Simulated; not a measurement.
Runs of the program on Ti2C. It takes space group P-3m1 (No. 164, trigonal). The conventional cell has a = 3.025 Å, b = 3.025 Å, c = 4.838 Å, α = 90.00°, β = 90.00°, γ = 120.00°. Ti (site symmetry 3m) has 3 C at 2.10 Å as nearest neighbours. C (site symmetry -3m) has 6 Ti at 2.10 Å as nearest neighbours. The cell was built by a generator and needn't be a form met in nature.

| share of exact exchange | gap on the mesh (eV) | pressure (GPa) | largest force (eV/Å) |
| --- | --- | --- | --- |
| 0.3 | none | 1.8 | 0.34 |
| 0.4 | none | (c) | 0.43 |
| 0.25 | none | (b) | 0.29 |
| 0.05 | none | 5.5 | 0.05 |
| 0.2 | none | (a) | 0.23 |

Alike in all rows: task single point; level HSE06 form with a typed share of exact exchange; potentials or basis built-in PAW; no spin polarisation; cell as given; k mesh 5 × 5 × 3; cutoff (eV) 420; smearing fermi-dirac 0.05 eV; the mesh is coarse, so values aren't converged.

Question: Fill in the values left out.

Answer: (a) 3.2; (b) 2.5; (c) 0.6.

Caveats: all runs use coarse meshes; the PAW data sets come from PBE, with cores solved anew for the run's functional, which leaves a small shift of forces and pressure; the thresholds are loose for stress.

A gap of «none» marks a metal or a gap under the smearing width.

Cost: 5 timed runs behind this (inputs of 3 atoms) needed 12 to 15 s of wall time each (median 15 s), on one NVIDIA H100 GPU, with 2 threads of AMD EPYC 7R13 (Zen 3). The hosts were shared, so the times are rough. The program was a development build.
